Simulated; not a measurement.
# HfSb2: start and end of a relaxation

Recipe of this trial structure of HfSb2: random sheet by layer group and Wyckoff sites. Its size is a rough estimate.

Only a and b repeat, and vacuum parts the sheet from its images along c. Symmetry isn't written into the files.

POSCAR.start

```
Hf Sb
1.0
     6.14612    0.00000    0.00000
    -3.07306    5.32270    0.00000
     0.00000    0.00000   15.00000
Hf Sb
1 2
Direct
  0.00000 0.00000 0.48487
  0.33333 0.66667 0.51513
  0.66667 0.33333 0.51513
```

All numbers below come from DFT PBE, scalar-relativistic, plane waves, PAW. Cutoff 420 eV, Gaussian smearing, Γ-centred meshes. In-plane cell and atoms relax first on a coarse mesh and then on a converged one. The steps can't lower the symmetry of their start. No spin polarisation.

POSCAR.end

```
Hf Sb
1.0
     5.18520    0.00000    0.00000
    -2.59260    4.49051    0.00000
     0.00000    0.00000   24.70757
Hf Sb
1 2
Direct
  0.00000 0.00000 0.29430
  0.33333 0.66667 0.31277
  0.66667 0.33333 0.31277
```

The symmetry stays p6mm (No. 77). The area per atom shrinks by 28.8 %, from 10.9 to 7.8 Å². The shortest distance goes from 3.55 Å (Sb–Sb) to 2.99 Å (Sb–Sb). The energy falls by about 1.0 eV/atom (the start's value is from the coarse mesh). The program sets the height of the box itself, so the height of the cell differs between start and end.

```json
{
  "Layer group": "p6mm (No. 77)",
  "In-plane cell": "a = 5.185 Å, b = 5.185 Å, γ = 120.0°",
  "Area per atom": "7.76 Å²",
  "Thickness between the outermost nuclei": "0.46 Å",
  "Energy over the elements": "+0.715 eV/atom",
  "Gap on the 9×9×1 mesh of the 3-atom cell": "0.16 eV"
}
```

Formation energies are uncorrected and refer to the elements' standard structures at the same level. A positive value: parting into the elements would lower its energy.

The last run used Gaussian smearing of 0.01 eV. Spin–orbit coupling, which can matter for Hf and Sb, is left out. Kohn–Sham gaps at this level usually fall short of measured ones. The missing spin–orbit coupling can work the other way here. Small gaps are read on the mesh alone, and bands can cross between its points. Symmetry constrained the relaxation, so the result can be a saddle point. In all, the 4 runs took 6.4 min on 1 thread of Arm Neoverse V1, with other jobs on the host.
